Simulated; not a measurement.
The calculation used DFT PBE, scalar-relativistic, plane waves, PAW. Cutoff 420 eV, Γ-centred meshes of about 0.25 Å⁻¹ or finer for metals and 0.3 Å⁻¹ for insulators (2π included), Gaussian smearing. No spin polarisation.

A search over trial structures of Y2F gave this relaxed cell.

Space group Pn-3m:1 (No. 224). a = 5.309 Å, b = 5.309 Å, c = 5.309 Å, α = 90.00°, β = 90.00°, γ = 90.00°
```json
{"atom": "Y", "site": "4c", "symmetry": ".-3m", "x": "0.7500", "y": "0.2500", "z": "0.2500"}
{"atom": "F", "site": "2a", "symmetry": "-43m", "x": "0.0000", "y": "0.0000", "z": "0.0000"}
```

Problem. Is it a true minimum?

Solution. As far as tested, yes. The phonons at Γ show no imaginary mode. (Phonon run: 6×6×6 k mesh, Gaussian smearing of 0.10 eV.) After random moves of the atoms it relaxes back. Other q points weren't tested. The optical modes at Γ run from 94 to 290 cm⁻¹. The cell is of the cuprite type. Y has 2 F at 2.30 Å and 12 Y at 3.75 Å; F is surrounded by 4 Y at 2.30 Å.

Phonons of metals hang on the k mesh and the smearing.

Wall time of the runs, where recorded: PBE cell relaxation (6 atoms), 6.3 s on one thread; PBE phonon run, 20 s on 3 threads. They ran on Intel Xeon 6975P-C (Granite Rapids). This isn't a like-for-like benchmark. The hosts were shared, and the program was a development build.
